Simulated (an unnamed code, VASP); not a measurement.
## Cross-check of Al95N95O (V_Al-O_N) between VASP and the unnamed code

One calculation is typed for both programs; each brings its own data sets. How far apart do they land? The cell is taken from a series of runs on this material, whose earlier steps may have relaxed, scaled, displaced or heated it; both programs get it as it stands.

Program: the unnamed code. Level of theory: plane waves, with VASP 6.6.1 beside it; PBE. Results are calculated unless marked as measured.

**1. Set-up**

The cell holds 191 atoms: 95 Al, 95 N and 1 O. Cell: a = 12.521 Å, b = 12.521 Å, c = 15.054 Å, α = 90.0°, β = 90.0°, γ = 120.0°. It derives from AlN (AlN (P6_3mc)). Nearest the centre at fractional (0.417, 0.333, 0.499): N127 at 2.14 Å, N151 at 2.14 Å, O191 at 2.18 Å, N128 at 2.26 Å, Al32 at 3.09 Å, Al33 at 3.09 Å, Al55 at 3.09 Å, Al57 at 3.09 Å. The cell carries charge −1.

**2. The unnamed code: single point, PBE**

The unnamed code runs on its default PAW (the set named soft_2) files.

A single point takes one fixed geometry, so differences don't come from the geometry; what else differs is listed under the comparison.

File input.yaml:

```yaml
crystal:
  lattice:
    - [12.52090485, 0.0, 0.0]
    - [-6.26045242, 10.84342168, 0.0]
    - [0.0, 0.0, 15.05394124]
  atoms:
    - { symbol: Al, position: [0.1670316998, 0.08364749163, 0.16536427772] }
    - { symbol: Al, position: [0.08400904793, 0.16756654227, 0.3318222503] }
    - { symbol: "N", position: [0.08307754387, 0.16635811642, 0.1262205916] }
    - { symbol: "N", position: [0.16687239676, 0.08343274026, 0.29292720821] }
    - { symbol: Al, position: [0.1660014754, 0.08231541797, 0.49913241761] }
    - { symbol: Al, position: [0.084858305, 0.16745662594, 0.66570401826] }
    - { symbol: "N", position: [0.08506041489, 0.16669070353, 0.45927255836] }
    - { symbol: "N", position: [0.1679225168, 0.08355111408, 0.62523580343] }
    - { symbol: Al, position: [0.16623200262, 0.08252303127, 0.83353405848] }
    - { symbol: Al, position: [0.08315752009, 0.16663150275, 0.99923819148] }
    - { symbol: "N", position: [0.08366675555, 0.16652620807, 0.793191179] }
    - { symbol: "N", position: [0.16592019911, 0.08287382751, 0.96059248561] }
    - { symbol: Al, position: [0.16705129141, 0.33358440663, 0.16481165042] }
    - { symbol: Al, position: [0.08387959444, 0.41624418577, 0.33276228454] }
    - { symbol: "N", position: [0.08333061426, 0.4170108531, 0.1260545141] }
    - { symbol: "N", position: [0.16612015693, 0.33284773856, 0.29113421278] }
    - { symbol: Al, position: [0.16780451823, 0.33390823853, 0.49978827459] }
    - { symbol: Al, position: [0.08364476706, 0.41659884757, 0.66586079357] }
    - { symbol: "N", position: [0.08160755463, 0.41594705318, 0.45984439523] }
    - { symbol: "N", position: [0.16634356074, 0.33334057011, 0.6267695858] }
    - { symbol: Al, position: [0.16647809666, 0.33378340589, 0.83283419457] }
    - { symbol: Al, position: [0.08340185046, 0.41684325114, 0.99904037206] }
    - { symbol: "N", position: [0.08286285906, 0.41681684368, 0.7932196534] }
    - { symbol: "N", position: [0.16592438521, 0.33298314066, 0.96016289485] }
    - { symbol: Al, position: [0.1668402109, 0.58332212307, 0.16603852353] }
    - { symbol: Al, position: [0.08311243347, 0.66610890711, 0.33286385] }
    - { symbol: "N", position: [0.08340264451, 0.66668932509, 0.12651392043] }
    - { symbol: "N", position: [0.16691030254, 0.5832392762, 0.29322573057] }
    - { symbol: Al, position: [0.16716257646, 0.58278629546, 0.49890165014] }
    - { symbol: Al, position: [0.08329324596, 0.66646681666, 0.66556930221] }
    - { symbol: "N", position: [0.0831421984, 0.66617535505, 0.45992565957] }
    - { symbol: "N", position: [0.16685911366, 0.58339369934, 0.62643676912] }
    - { symbol: Al, position: [0.16682343748, 0.58348879695, 0.83222960144] }
    - { symbol: Al, position: [0.08340813953, 0.66669822896, 0.99916978082] }
    - { symbol: "N", position: [0.08349998229, 0.66688164481, 0.79296029873] }
    - { symbol: "N", position: [0.16672114251, 0.58353752287, 0.95957899931] }
    - { symbol: Al, position: [0.16664358284, 0.83317156841, 0.16617668669] }
    - { symbol: Al, position: [0.0831208201, 0.91645155362, 0.33261991368] }
    - { symbol: "N", position: [0.08341638528, 0.91653376953, 0.12673814974] }
    - { symbol: "N", position: [0.16662030668, 0.8331267074, 0.29335512892] }
    - { symbol: Al, position: [0.16638114342, 0.83264801937, 0.49902243006] }
    - { symbol: Al, position: [0.08390307232, 0.9171224964, 0.66568378652] }
    - { symbol: "N", position: [0.08277128036, 0.91600953564, 0.4598054236] }
    - { symbol: "N", position: [0.16667642645, 0.83323536875, 0.62635526015] }
    - { symbol: Al, position: [0.16681290805, 0.83350879944, 0.8323168374] }
    - { symbol: Al, position: [0.08338616366, 0.91665413362, 0.99952894224] }
    - { symbol: "N", position: [0.08306533327, 0.91640242229, 0.79298972683] }
    - { symbol: "N", position: [0.1667752599, 0.83343486245, 0.95979806078] }
    - { symbol: Al, position: [0.41672900073, 0.08364629109, 0.16536493123] }
    - { symbol: Al, position: [0.33334116601, 0.16657229888, 0.33171633395] }
    - { symbol: "N", position: [0.33353693956, 0.16695921431, 0.1256394101] }
    - { symbol: "N", position: [0.41667403645, 0.08343376936, 0.29292800707] }
    - { symbol: Al, position: [0.41642273661, 0.08230750623, 0.49913516206] }
    - { symbol: Al, position: [0.33435107581, 0.16857854868, 0.66786739565] }
    - { symbol: O, position: [0.32136681067, 0.14261548786, 0.45319042272] }
    - { symbol: "N", position: [0.41574825992, 0.08354700191, 0.62523746449] }
    - { symbol: Al, position: [0.41640778094, 0.08252152089, 0.83353674556] }
    - { symbol: Al, position: [0.33410402723, 0.16809212759, 0.99734692268] }
    - { symbol: "N", position: [0.33077366568, 0.16142770704, 0.79589254395] }
    - { symbol: "N", position: [0.41707007184, 0.08287336859, 0.96059455608] }
    - { symbol: Al, position: [0.41682647029, 0.33354441923, 0.1656070216] }
    - { symbol: Al, position: [0.33353737015, 0.41728071305, 0.33284862815] }
[... 14 lines left out ...]
    - { symbol: Al, position: [0.41747704804, 0.58344278919, 0.49964123708] }
    - { symbol: Al, position: [0.33371790179, 0.66683922954, 0.66576297829] }
    - { symbol: "N", position: [0.33397461777, 0.66878420123, 0.45987438321] }
    - { symbol: "N", position: [0.41723830121, 0.58446389384, 0.62683014244] }
    - { symbol: Al, position: [0.41653611983, 0.58408794783, 0.83282583864] }
    - { symbol: Al, position: [0.3333869363, 0.6668665294, 0.9990651374] }
    - { symbol: "N", position: [0.33341990831, 0.66763437248, 0.79315734916] }
    - { symbol: "N", position: [0.41712198728, 0.58437692214, 0.96007346498] }
    - { symbol: Al, position: [0.41675773585, 0.83323303601, 0.16597542575] }
    - { symbol: Al, position: [0.3334445824, 0.91645037882, 0.33261989244] }
    - { symbol: "N", position: [0.33323253135, 0.91653356419, 0.12673790646] }
    - { symbol: "N", position: [0.41685646009, 0.83338816721, 0.29300868431] }
    - { symbol: Al, position: [0.41712412513, 0.83375601992, 0.49944668367] }
    - { symbol: Al, position: [0.33333573455, 0.91711844369, 0.66568588639] }
    - { symbol: "N", position: [0.33335123248, 0.91600981398, 0.45980546821] }
    - { symbol: "N", position: [0.41698303643, 0.83403463986, 0.62664875619] }
    - { symbol: Al, position: [0.41678364651, 0.83358423289, 0.83238648381] }
    - { symbol: Al, position: [0.33338404626, 0.91665249844, 0.99952877578] }
    - { symbol: "N", position: [0.33345486816, 0.91640145278, 0.79299129281] }
    - { symbol: "N", position: [0.41684229424, 0.833656606, 0.95977802943] }
    - { symbol: Al, position: [0.66680629289, 0.08349217064, 0.16592496233] }
    - { symbol: Al, position: [0.5836681782, 0.16756380294, 0.33182129565] }
    - { symbol: "N", position: [0.58339582339, 0.16635821474, 0.1262237381] }
    - { symbol: "N", position: [0.66678008734, 0.08346062789, 0.29314703886] }
    - { symbol: Al, position: [0.66637246469, 0.08383435232, 0.49909189987] }
    - { symbol: Al, position: [0.58271365044, 0.16745142672, 0.66571172432] }
    - { symbol: "N", position: [0.5817403787, 0.16669125729, 0.45927464518] }
    - { symbol: "N", position: [0.66652107812, 0.08381938408, 0.62640194206] }
    - { symbol: Al, position: [0.66669733082, 0.08359619843, 0.83232535408] }
    - { symbol: Al, position: [0.58359086178, 0.16663002693, 0.99924034387] }
    - { symbol: "N", position: [0.58297797137, 0.16652691556, 0.79319582986] }
    - { symbol: "N", position: [0.6669378497, 0.08342095837, 0.95963793517] }
    - { symbol: Al, position: [0.66664840211, 0.33358392749, 0.16481093249] }
    - { symbol: Al, position: [0.58384011701, 0.41727469093, 0.33282296417] }
    - { symbol: "N", position: [0.58301437251, 0.416628262, 0.1250879551] }
    - { symbol: "N", position: [0.66683820828, 0.33285112812, 0.29113975801] }
    - { symbol: Al, position: [0.66622627846, 0.33388271424, 0.49980759706] }
    - { symbol: Al, position: [0.58215841744, 0.41644551308, 0.66607846654] }
    - { symbol: "N", position: [0.60379152367, 0.42729775992, 0.45434924149] }
    - { symbol: "N", position: [0.66711942571, 0.33333955863, 0.62677639405] }
    - { symbol: Al, position: [0.66742908187, 0.33378376691, 0.83284151623] }
    - { symbol: Al, position: [0.58219500321, 0.4162380908, 0.99699312555] }
    - { symbol: "N", position: [0.58849771786, 0.41944258786, 0.79517760835] }
    - { symbol: "N", position: [0.66717690811, 0.33298258702, 0.96016883463] }
    - { symbol: Al, position: [0.6665630144, 0.58344529848, 0.16469274862] }
    - { symbol: Al, position: [0.5832641223, 0.66642022798, 0.33214321677] }
    - { symbol: "N", position: [0.58380643472, 0.66749702087, 0.12553467477] }
    - { symbol: "N", position: [0.66675971588, 0.5843280353, 0.29105327971] }
    - { symbol: Al, position: [0.66608271302, 0.58347509653, 0.49965655499] }
    - { symbol: Al, position: [0.58326161012, 0.6664122178, 0.66606354752] }
    - { symbol: "N", position: [0.58412206508, 0.66813416433, 0.45943527737] }
    - { symbol: "N", position: [0.66734552096, 0.58446520027, 0.62683456729] }
    - { symbol: Al, position: [0.6676740958, 0.58409299844, 0.8328312616] }
    - { symbol: Al, position: [0.58368225143, 0.66724924278, 0.99877495081] }
    - { symbol: "N", position: [0.58365876116, 0.66719774508, 0.7935447245] }
    - { symbol: "N", position: [0.66737341021, 0.58437856409, 0.96007738433] }
    - { symbol: Al, position: [0.66675183278, 0.83338914054, 0.16583979652] }
    - { symbol: Al, position: [0.58343209247, 0.91674909525, 0.33258982257] }
    - { symbol: "N", position: [0.58345975946, 0.91686611627, 0.12636237474] }
    - { symbol: "N", position: [0.66699304556, 0.83387118937, 0.29297684416] }
    - { symbol: Al, position: [0.66693708447, 0.83376486149, 0.49921977289] }
    - { symbol: Al, position: [0.58351502236, 0.91706060873, 0.66579374796] }
    - { symbol: "N", position: [0.58372914238, 0.91742804352, 0.45981317534] }
    - { symbol: "N", position: [0.66703665346, 0.8339560613, 0.62661081472] }
    - { symbol: Al, position: [0.66687948977, 0.83364095635, 0.83235026237] }
    - { symbol: Al, position: [0.58349257996, 0.91689119168, 0.99910279012] }
    - { symbol: "N", position: [0.58355397097, 0.91701690824, 0.79309953607] }
    - { symbol: "N", position: [0.66708829594, 0.83405959412, 0.95958282817] }
    - { symbol: Al, position: [0.91680221349, 0.08349327654, 0.16592483035] }
    - { symbol: Al, position: [0.83358190103, 0.16705027004, 0.33250465248] }
    - { symbol: "N", position: [0.83344809475, 0.16678030563, 0.12635702648] }
    - { symbol: "N", position: [0.9167925854, 0.08345930082, 0.29314667072] }
    - { symbol: Al, position: [0.91758021606, 0.08383955107, 0.49909066026] }
    - { symbol: Al, position: [0.83350048839, 0.16688263487, 0.66572483865] }
    - { symbol: "N", position: [0.83327962666, 0.16644964096, 0.45982505989] }
    - { symbol: "N", position: [0.91741490948, 0.08381946337, 0.62640096464] }
    - { symbol: Al, position: [0.91701883261, 0.08359701043, 0.83232318877] }
    - { symbol: Al, position: [0.83347699251, 0.16683548769, 0.99907708332] }
    - { symbol: "N", position: [0.83338104337, 0.16664483907, 0.79304752703] }
    - { symbol: "N", position: [0.91660011206, 0.08342098372, 0.95963598405] }
    - { symbol: Al, position: [0.91687183883, 0.33362596351, 0.16592156329] }
    - { symbol: Al, position: [0.83248033364, 0.41624477789, 0.33275954312] }
    - { symbol: "N", position: [0.83379538956, 0.41701058528, 0.12605744278] }
    - { symbol: "N", position: [0.91678737545, 0.33346443146, 0.29290421502] }
    - { symbol: Al, position: [0.91659056348, 0.3330660882, 0.49962421045] }
    - { symbol: Al, position: [0.83308059632, 0.4166005869, 0.66586720345] }
    - { symbol: "N", position: [0.83443914393, 0.4159477992, 0.45984381889] }
    - { symbol: "N", position: [0.91671003163, 0.33330356516, 0.62679572805] }
    - { symbol: Al, position: [0.91680597167, 0.3334889013, 0.83236906004] }
    - { symbol: Al, position: [0.83356050977, 0.41684318088, 0.99904251397] }
    - { symbol: "N", position: [0.83407557025, 0.41681798529, 0.79322371176] }
    - { symbol: "N", position: [0.91672969362, 0.33334159058, 0.95968099545] }
    - { symbol: Al, position: [0.91659992926, 0.58332319926, 0.1660388142] }
    - { symbol: Al, position: [0.83223743211, 0.66607620514, 0.33282245622] }
    - { symbol: "N", position: [0.833883509, 0.66693446076, 0.12608560035] }
    - { symbol: "N", position: [0.91644346095, 0.58323942495, 0.29322674193] }
    - { symbol: Al, position: [0.9157386731, 0.58278687808, 0.49890459523] }
    - { symbol: Al, position: [0.83324432562, 0.66684384579, 0.66576804353] }
    - { symbol: "N", position: [0.83491170169, 0.66877312291, 0.45987310173] }
    - { symbol: "N", position: [0.91665092909, 0.58339339921, 0.62643801967] }
    - { symbol: Al, position: [0.91678568631, 0.58349034244, 0.83223286572] }
    - { symbol: Al, position: [0.83359793531, 0.66686875924, 0.99906783014] }
    - { symbol: "N", position: [0.83433575731, 0.66763683809, 0.79315975734] }
    - { symbol: "N", position: [0.9169330633, 0.58353760745, 0.95958202364] }
    - { symbol: Al, position: [0.91659133602, 0.8332352487, 0.16597602142] }
    - { symbol: Al, position: [0.83343001108, 0.91675023026, 0.33259073569] }
    - { symbol: "N", position: [0.83352179977, 0.91686663219, 0.1263623263] }
    - { symbol: "N", position: [0.91664461352, 0.83338695304, 0.29300992354] }
    - { symbol: Al, position: [0.9167460365, 0.83375812008, 0.49944545365] }
    - { symbol: Al, position: [0.83366272977, 0.91706150032, 0.66579263685] }
    - { symbol: "N", position: [0.83380966584, 0.91742671376, 0.45981398015] }
    - { symbol: "N", position: [0.91716976028, 0.83403499514, 0.62664702202] }
    - { symbol: Al, position: [0.91692059684, 0.83358750985, 0.8323876264] }
    - { symbol: Al, position: [0.83351590042, 0.91689259474, 0.99910295029] }
    - { symbol: "N", position: [0.83358089233, 0.91701677436, 0.79309855793] }
    - { symbol: "N", position: [0.91693128291, 0.83365728815, 0.95977864062] }
  host:
    repeats: [4, 4, 3]
    atoms:
      - { symbol: Al, position: [0.66666667, 0.33333333, 0.49722245] }
      - { symbol: Al, position: [0.33333333, 0.66666667, 0.99722245] }
      - { symbol: "N", position: [0.33333333, 0.66666667, 0.37877755] }
      - { symbol: "N", position: [0.66666667, 0.33333333, 0.87877755] }
total_charge: -1
basis:
  ecutwfc: 420
  xc_grid: 2
hamiltonian:
  xc: pbe
kpoints:
  mp_grid: { grid: [1, 1, 1] }
magnetization:
  spin_polarized: true
  initial_magnetization: 1
  spin_locking: { lock_magnetization: hard }
scf:
  occupations: { method: fermi_dirac, width: 0.01 }
  max_iter: 80
  n_extra_bands: 16
  lower_state_search: "off"
output:
  forces: true
checkpoint:
  read: "../exc.ground.qm1_M1.run"
  write: "../exc0_qm1_M1.ground.l0.5.run"
  compress: false
  write_wavefunctions: false
  write_every: 100000
```

Launch:

```console
$ dft run input.yaml --threads 4 --pin off --max-ram 18841MiB --backend cpu --events-out ev --progress --plain --runs-dir out
```

Numbers of over 12 decimals in the logs are rounded to 6 here.

The program printed:

```text
Warning: the band count 400 (scf.n_extra_bands) hosts the net moment |M| = 1.0000 μB (N_el = 767) but caps the reachable moment at 2·n_bands − N_el = 33.0000 μB, below the 575 bands that the automatic rule leaves for it — a moment growing past the seed, or the majority channel's smearing tail, pins there with fewer empty majority states than that count leaves; raise or omit scf.n_extra_bands unless the cap is intended
Warning: checkpoint.read: the run can stay near the saved state's solution: 191 site(s) moved relative to the saved geometry (max |Δs| = 4.859e-3 fractional); the SCF starts from the saved state under `checkpoint.density_extrapolation: transplant`, in force with no word given; its orbitals are not used off its sites. A run without `checkpoint.read` takes nothing of the state. A lower free energy from it at the same positions (and U, V and field ramp, if any), with starting moments typed, shows a solution that this start missed, and an equal or higher one rules none out (checkpoint.read, Limitations, in the input reference)
scf.n_extra_bands = 16 over 384 filled bands (N_el = 767.0): the run solves 400 bands
Engine: dft, aarch64-unknown-linux-gnu
Pseudopotentials: kind: paw
Pseudopotential: Al, paw, valence charge 3, recommended cutoff 420 eV (normal), Al.paw
Pseudopotential: N, paw, valence charge 5, recommended cutoff 420 eV (normal), N.paw
Pseudopotential: O, paw, valence charge 6, recommended cutoff 420 eV (normal), O.paw
Functional definition: PBE
  parameter kappa = 0.804
  parameter beta = 0.066725
  exchange = pbe_x(kappa = kappa, mu = beta*pi^2/3)
  correlation = pbe_c(beta = beta)
Crystal: 191 atoms, lattice volume = 2043.865 Å³
Basis set: ecut = 420 eV, 39903 PW (Γ), exchange–correlation on 180×180×216 points (8 copies of the dense FFT grid, shifted against one another)
Bands: 400, of which v1, the nominal top of the filled ones, is band 384 counted from 1 (383 counted from 0)
Symmetry: 1 space group operations
Space group: P1 (ITA 1), of the structure as read, at distance tolerance 1.3e-4 Å
Magnetic group: BNS 1.1 (UNI 1), of the structure as read, at distance tolerance 1.3e-4 Å
k-points: 1
Non-local potential: Al, projectors of the file, l = 0: 2, l = 1: 2, l = 2: 1
Non-local potential: N, projectors of the file, l = 0: 2, l = 1: 2, l = 2: 1
Non-local potential: O, projectors of the file, l = 0: 2, l = 1: 2, l = 2: 1
PAW form: soft (Blöchl's): semilocal exchange-correlation on the pseudo side does not see the compensation charge
PAW one-centre angular grid: Al, 110 points (default); XC on 64 Gauss nodes
PAW one-centre angular grid: N, 110 points (default); XC on 64 Gauss nodes
PAW one-centre angular grid: O, 110 points (default); XC on 64 Gauss nodes
Initial density: read from a saved state, or passed on in memory by an earlier SCF of this step, an earlier step, the calling program or the single point that the run made first, carried with its atoms to this geometry
Starting moments: Σ|m| = 1 μB on 191 of 191 sites; this step starts from the density that it was given
Initial wavefunctions: pseudopotential atomic-orbital guess
Functional: x = pbe(κ = 0.804, μ = 0.219515), c = pbe(β = 0.066725)
iter 1 solved again at ethr=2.42e-5 eV; its pass at ethr=3.10e-3 eV (dr2=1.85e-1 eV) is discarded
SCF iter   1: F=—  HF=-88358.345289 eV  |F-HF|=—  |Δ(HF+E_count)|=         —  Δρ=2.08e-3 (↑7.29e-4 ↓2.08e-3)  dr2=1.86e-1  dr2_m=1.98e-2  M=1.000 μB ∫|m|=1.116 μB  β_m=0.30  ethr=2.42e-5  ⟨swp⟩=4.0  Hψ=5762  notcnv=0
preconditioner: auto → Resta (q_TF=auto, 2.317 Å⁻¹)  ε∞=5.9  [insulator: Δε(μ)=0.135 eV  Ē_g=10.245 eV  σ=0.010 eV  W_gap=1.00  n_scr=436 (ndim 8)  ℏωp=22.7 eV  f_vac=0.000  D(μ)=0.24/eV (n_scr^D=0)  ε∞_Penn≈5.9]
spin=Collinear: Resta preconditioning applied to the charge; magnetization (m = ρ↑ − ρ↓) channel mixes plain (no charge-response kernel on spin).
SCF iter   2: F=—  HF=-88358.325794 eV  |F-HF|=—  |Δ(HF+E_count)|=   1.95e-2  Δρ=7.66e-4 (↑6.18e-4 ↓7.66e-4)  dr2=3.47e-2  dr2_m=2.83e-3  M=1.000 μB ∫|m|=1.095 μB  β_m=0.33  ethr=2.42e-5  ⟨swp⟩=2.0  Hψ=1390  notcnv=0
SCF iter   3: F=—  HF=-88358.325460 eV  |F-HF|=—  |Δ(HF+E_count)|=   3.34e-4  Δρ=1.72e-3 (↑4.09e-4 ↓1.72e-3)  dr2=1.24e-1  dr2_m=1.40e-2  M=1.000 μB ∫|m|=1.102 μB  β_m=0.30  ethr=4.53e-6  ⟨swp⟩=2.0  Hψ=1382  notcnv=0  recentre
SCF iter   4: F=—  HF=-88358.323841 eV  |F-HF|=—  |Δ(HF+E_count)|=   1.62e-3  Δρ=1.64e-3 (↑3.21e-4 ↓1.64e-3)  dr2=1.15e-1  dr2_m=1.21e-2  M=1.000 μB ∫|m|=1.099 μB  β_m=0.18  ethr=4.53e-6  ⟨swp⟩=2.0  Hψ=1382  notcnv=0
SCF iter   5: F=—  HF=-88358.321684 eV  |F-HF|=—  |Δ(HF+E_count)|=   2.16e-3  Δρ=1.11e-3 (↑1.79e-4 ↓1.11e-3)  dr2=5.62e-2  dr2_m=4.76e-3  M=1.000 μB ∫|m|=1.096 μB  β_m=0.20  ethr=4.53e-6  ⟨swp⟩=2.0  Hψ=1494  notcnv=0  defer=2
[...]
atom  27  N      0.00011914    -0.00207807     0.00087480
  atom  28  N     -0.00055350    -0.00991810     0.00449199
  atom  29  Al     0.01212960     0.04994424     0.00541500
  atom  30  Al    -0.00018239     0.00542502    -0.00187128
  atom  31  N      0.00025681    -0.02214521     0.00061346
  atom  32  N     -0.00316249    -0.01024142    -0.00326227
  atom  33  Al    -0.00179251     0.00214972     0.00289667
  atom  34  Al    -0.00002117    -0.00042829    -0.00009962
  atom  35  N      0.00002294    -0.00076213     0.00002360
  atom  36  N     -0.00016668    -0.00060690    -0.00149747
  atom  37  Al    -0.00002641     0.00319213     0.00377942
  atom  38  Al     0.00103468     0.00594590     0.01417745
  atom  39  N     -0.00201634    -0.00215245    -0.00504475
  atom  40  N      0.00002338    -0.00718030    -0.00593031
[...]
atom 187  N     -0.00171813    -0.00281456     0.00995038
  atom 188  Al    -0.00235265    -0.00023796     0.00006787
  atom 189  Al    -0.00141401    -0.00096937     0.00061694
  atom 190  N      0.00151606     0.00065743     0.00181917
  atom 191  N      0.00074206     0.00014661    -0.00200536
  max |Σ_I F_I| component: 4.50e-4 eV/Å
```

Elapsed: 68 s, on 4 threads of Arm Neoverse V2, shared host; peak memory 5.1 GiB.

[end of part 1 of 2]

[Lines on the potential files, build, host, timing and source positions are cut from VASP's logs without a mark.]

[Logs are printed without paths, hosts, clocks, repeated set-up lines and the standing remarks that a program may print on its own settings, such as how far it seeks lower states.]

[Hosts, paths, dates, database ids (printed as entryN), source tags and the programs' standing remarks are cut or masked in the printed files.]

[VASP runs that did not converge can be left out without a line of their own.]
